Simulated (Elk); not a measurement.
## A metal with nuclear charge 41.20 (Nb–Mo)

The nuclei carry fractional charges, and the cell as many electrons: an alchemical model of alloying.

Elk 11.2.3 (with local patches), all-electron APW+lo, PBE, scalar-relativistic bands, R·Kmax = 7.5, lmax = 8, energies extrapolated to zero smearing, Fermi–Dirac smearing of 0.082 eV, spheres of 2.59 bohr, meshes bcc 16×16×16, fcc 16×16×16, hcp 15×15×8; all structures at 18.55 Å³/atom, hcp at c/a = 1.62. For eight real non-magnetic metals such differences agreed with a second LAPW code within 2 meV/atom on the same meshes, but the meshes themselves leave up to 10 meV/atom. N(EF) comes from the interpolated density of states. The volume was set, not relaxed.

| structure | E − E(bcc, no spin) (meV/atom) | N(EF), interpolated DOS (states/eV/atom) |
| --- | --- | --- |
| bcc | 0.0 | ? |
| fcc | ? | 1.62 |
| hcp | 418.2 | 1.57 |

Question: Fill in "N(EF), interpolated DOS (states/eV/atom)" for the row "bcc".

Answer: 1.39.

Question: Fill in "E − E(bcc, no spin) (meV/atom)" for the row "fcc".

Answer: 384.0.

Run times: 3 timed runs behind this took 12 to 30 s of wall time each, on one thread of Arm Neoverse V2. Launch command: `OMP_NUM_THREADS=1 elk`. The hosts were shared with other jobs, which can slow a run.
